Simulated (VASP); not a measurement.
# SrCl₂: kinetic-energy density

SrCl₂, Fm-3m (no. 225), 3 atoms in the cell. PBE; PAW potentials Sr_sv, Cl (PBE set).

## Input

INCAR:
```
PREC     = Accurate       # precision mode
ENCUT    = 520            # plane-wave cutoff, eV
EDIFF    = 1E-7           # SCF threshold, eV
ISMEAR   = 0              # smearing method
SIGMA    = 0.02           # smearing width, eV
LREAL    = False          # projectors in reciprocal space
LASPH    = True           # aspherical terms in the spheres
ALGO     = Normal         # electronic algorithm
NELM     = 100            # most SCF steps
ISIF     = 2              # what is computed and relaxed
LWAVE    = False          # write WAVECAR
LCHARG   = True           # write CHGCAR
LTAU     = True          
```

KPOINTS:
```
k-points
0
Gamma
  6 6 6
```

POSCAR:
```
SrCl2
1.0
    0.0000000000      3.4883500000      3.4883500000
    3.4883500000      0.0000000000      3.4883500000
    3.4883500000      3.4883500000      0.0000000000
Sr Cl
1 2
Direct
    0.0000000000      0.0000000000      0.0000000000
    0.7500000000      0.7500000000      0.7500000000
    0.2500000000      0.2500000000      0.2500000000
```

Commands:
```
cat potpaw_PBE.64/Sr_sv/POTCAR potpaw_PBE.64/Cl/POTCAR > POTCAR
mpirun -np 1 vasp_std > vasp.out
```

## Result

- Kinetic energy of the pseudo orbitals (eV): 552.92

VASP 6.6.1 took 32 s on 1 core (AMD EPYC 9R14 (Zen 4)), a shared host.
